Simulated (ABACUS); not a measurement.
Crystal: WC.

```
CELL_PARAMETERS angstrom
1.64035 -2.11804 0.00000
1.64035 2.11804 0.00000
0.00000 0.00000 4.30942
ATOMIC_POSITIONS crystal
W 0.50000 0.50000 0.50000
C 0.00000 0.00000 0.00000
```

The cell was built by a generator and needn't be a form met in nature.

| Property | Result |
| --- | --- |
| Program | ABACUS 3.10.1 |
| Task | single point |
| Functional | PBE |
| Potentials or basis | PseudoDojo NC SR 0.4.1 PBE standard |
| Cutoff | 1116 eV |
| Density cutoff | 4463 eV |
| Basis | plane waves |
| k mesh | 10 × 10 × 6 |
| Occupations | fermi-dirac, width 0.05 eV |
| Spin | no spin polarisation |

On this cell: pressure -32.2 GPa; largest force under 0.003 eV/Å; band gap on the k mesh none (metal or under the smearing width).

The same run follows on a disturbed copy (atoms moved at random, drawn with an rms of 0.05 Å):

```
W C
1.0
     1.64035   -2.11804    0.00000
     1.64035    2.11804    0.00000
     0.00000    0.00000    4.30942
W C
1 1
Direct
  0.51482 0.52270 0.49389
  0.99651 0.00720 0.99038
```

**Question.** What does the disturbed cell give?

**Answer.** The energy (extrapolated to zero smearing) moves by -3.1 meV/atom; pressure -32.2 GPa; largest force 0.223 eV/Å; band gap on the k mesh none (metal or under the smearing width).

Forces on the atoms (eV/Å):
```
W    0.188 -0.006  0.120
C   -0.188  0.006 -0.120
```

Stress tensor (GPa, compression positive):
```
-35.20   0.00   0.02
  0.00  -2.65   0.00
  0.02   0.00 -58.71
```

The energy falls, though the first cell shows no forces: that form is unstable against this distortion, unless noise or another electronic state is at work.

Caveats: the pressure on the cell as given is tens of GPa (some runs); the cell as given lies far from equilibrium (some runs).

Run times: of two timed runs behind this (PBE single point; inputs of 2 atoms), the shorter needed 28 s of wall time and the longer 63 s, on 4 MPI ranks of AMD EPYC 7R13 (Zen 3). Launch command: `OMP_NUM_THREADS=1 mpirun -np 4 abacus > log`. The hosts were shared with other jobs, which can slow a run.
